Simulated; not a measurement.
## LaNiSn: input and output

Input file of the program:

```yaml
crystal:
  lattice:
    - [7.483999, 0.0, 0.0]
    - [0.0, 7.558422, 0.0]
    - [0.0, 0.0, 4.565517]
  atoms:
    - { symbol: La, position: [0.48165, 0.19701, 0.75] }
    - { symbol: La, position: [0.51835, 0.80299, 0.25] }
    - { symbol: La, position: [0.01835, 0.69701, 0.25] }
    - { symbol: La, position: [0.98165, 0.30299, 0.75] }
    - { symbol: Ni, position: [0.6892, 0.5821, 0.7479] }
    - { symbol: Ni, position: [0.3108, 0.4179, 0.2479] }
    - { symbol: Ni, position: [0.8108, 0.0821, 0.2479] }
    - { symbol: Ni, position: [0.1892, 0.9179, 0.7479] }
    - { symbol: Sn, position: [0.81428, 0.90024, 0.7567] }
    - { symbol: Sn, position: [0.18572, 0.09976, 0.2567] }
    - { symbol: Sn, position: [0.68572, 0.40024, 0.2567] }
    - { symbol: Sn, position: [0.31428, 0.59976, 0.7567] }
  symmetry: { tolerance: 0.0003 }
kpoints:
  mp_grid: { grid: [5, 5, 8], shift: [0, 0, 0] }
  band_path:
    path:
      - [0.0, 0.0, 0.0]
      - [0.5, 0.0, 0.0]
      - [0.5, 0.5, 0.0]
      - [0.0, 0.5, 0.0]
      - [0.0, 0.0, 0.0]
      - [0.0, 0.0, 0.5]
      - [0.5, 0.0, 0.5]
      - [0.5, 0.5, 0.5]
      - [0.0, 0.5, 0.5]
      - [0.0, 0.0, 0.5]
      - [0.5, 0.0, 0.0]
    npoints: 6
magnetization:
  spin_polarized: false
scf:
  occupations: { method: fermi_dirac, width: 0.0285 }
  lower_state_search: "off"
  max_iter: 200
hamiltonian:
  pseudopotentials: { kind: paw }
  xc: r2scan
basis:
  ecutwfc: 500
  fft_grid_basis: typed
output:
  forces: true
  stress: true
  eigenvalues: true
  bader: true
  populations: true
  elf: true
  write_potential: true
  volumetric_format: npy
  dos:
    e_range: [-12, 8]
    de: 0.05
    projected: { site_lists: { La: [La], Ni: [Ni], Sn: [Sn] } }
checkpoint:
  read: saved_state
```

The run starts from an earlier solution of this cell. 

Parts of the output:

```
SCF iter   1: F=-72601.7486 eV  Δρ=1.15e-3  dr2=2.23e-3  dr2_τ=1.62e-3
SCF iter   2: F=-72601.7489 eV  Δρ=8.49e-4  dr2=1.64e-3  dr2_τ=7.58e-5
SCF iter   3: F=-72601.7455 eV  Δρ=1.60e-3  dr2=5.03e-3  dr2_τ=3.39e-5  recentre
SCF iter   4: F=-72601.7498 eV  Δρ=2.62e-4  dr2=2.72e-4  dr2_τ=7.34e-6
SCF iter   5: F=-72601.7500 eV  Δρ=7.68e-5  dr2=1.02e-5  dr2_τ=1.10e-6
SCF iter   6: F=-72601.7499 eV  Δρ=3.15e-5  dr2=2.65e-6  dr2_τ=2.48e-8
SCF iter   7: F=-72601.7499 eV  Δρ=7.76e-6  dr2=2.07e-7  dr2_τ=3.00e-9
SCF iter   8: F=-72601.7499 eV  Δρ=3.94e-6  dr2=3.44e-8  dr2_τ=3.55e-10
Free energy (F): -72601.7499 eV
Harris-Foulkes:  -72601.7499 eV  (|F-HF|=1.05e-8)
Internal energy: -72601.7160 eV  (E = F + TS)
E sigma→0 (E₀):  -72601.7329 eV
Entropy (-TS):   -0.0339 eV (-2.826 meV/atom)
Fermi energy:    13.9542 eV
--- Per-component energies (eV) ---
  E_band       = -1715.3081
  E_kinetic    = 2673.5023
  E_local      = -23301.0220  (includes V_loc(G=0)·N_el)
  E_nonlocal   = 2823.9929
  E_hartree    = 10763.8815
  E_xc         = -2348.2450
  E_vxc        = -1537.1699  (∫ρ·V_xc dr)
  E_paw        = -44991.1050  (= ΣΔE_a)
  E_vpaw       = -3997.0939  (= ΣTr[D̂ρ^β])
  E_aug_tail   = 0.0009  (compensation charges beyond the density's cutoff)
  E_vtau       = 94.7445  (kinetic-family band-sum trace: ∫τ·v_τ [+ j·A + Jᵃ·Aᵃ] dr)
  E_ewald      = -18224.7368
  E_core_change = 2.0151  (= ΣΔE_core)
  E_smearing   = -0.0339  (= −TS)
--- Forces (eV/Å), atoms counted from 1 ---
  atom   1  La    -0.1845    -0.1750     0.1722
  atom   2  La     0.1845     0.1750     0.1722
  atom   3  La     0.1845    -0.1750     0.1722
  atom   4  La    -0.1845     0.1750     0.1722
  atom   5  Ni    -0.1427    -0.2292     0.1369
  atom   6  Ni     0.1427     0.2292     0.1369
  atom   7  Ni     0.1427    -0.2292     0.1369
  atom   8  Ni    -0.1427     0.2292     0.1369
  atom   9  Sn     0.2152     0.6319    -0.3091
  atom  10  Sn    -0.2152    -0.6319    -0.3091
  atom  11  Sn    -0.2152     0.6319    -0.3091
  atom  12  Sn     0.2152    -0.6319    -0.3091
--- Stress (GPa, compression-positive) ---
        5.9048       0.0000       0.0000
        0.0000       3.8102       0.0000
        0.0000       0.0000       6.2479
  P = ⅓ Tr σ = 5.3210 GPa (53.210 kbar)
--- Löwdin populations: 12 sites ---
  site symbol       q [e]
     0     La     10.9837
     1     La     10.9837
     2     La     10.9837
     3     La     10.9837
     4     Ni     17.5199
     5     Ni     17.5199
     6     Ni     17.5199
     7     Ni     17.5199
     8     Sn     14.3067
     9     Sn     14.3067
    10     Sn     14.3067
    11     Sn     14.3067
  spilling = 0.0044 (of n_electrons = 172.0000)
--- Bader charges: 12 sites ---
  site symbol  charge [e]  shift [e]
     0     La      1.3409     0.0000
     1     La      1.3409     0.0000
     2     La      1.3409     0.0000
     3     La      1.3410     0.0000
     4     Ni     -0.7171     0.0020
     5     Ni     -0.7171     0.0020
     6     Ni     -0.7170     0.0020
     7     Ni     -0.7170     0.0020
     8     Sn     -0.6239     0.0020
     9     Sn     -0.6239     0.0020
    10     Sn     -0.6239     0.0020
    11     Sn     -0.6239     0.0020
```

Origin: a known structure type with other elements, at an estimated volume, so it need not be a known compound. Caveats: no spin polarisation, so a magnetic state may lie lower; f levels without a U or exact exchange are poorly placed.

Cost: the run behind this (12 atoms in its input) took 14 min of wall time on one thread (processor not recorded). The program was a development build.
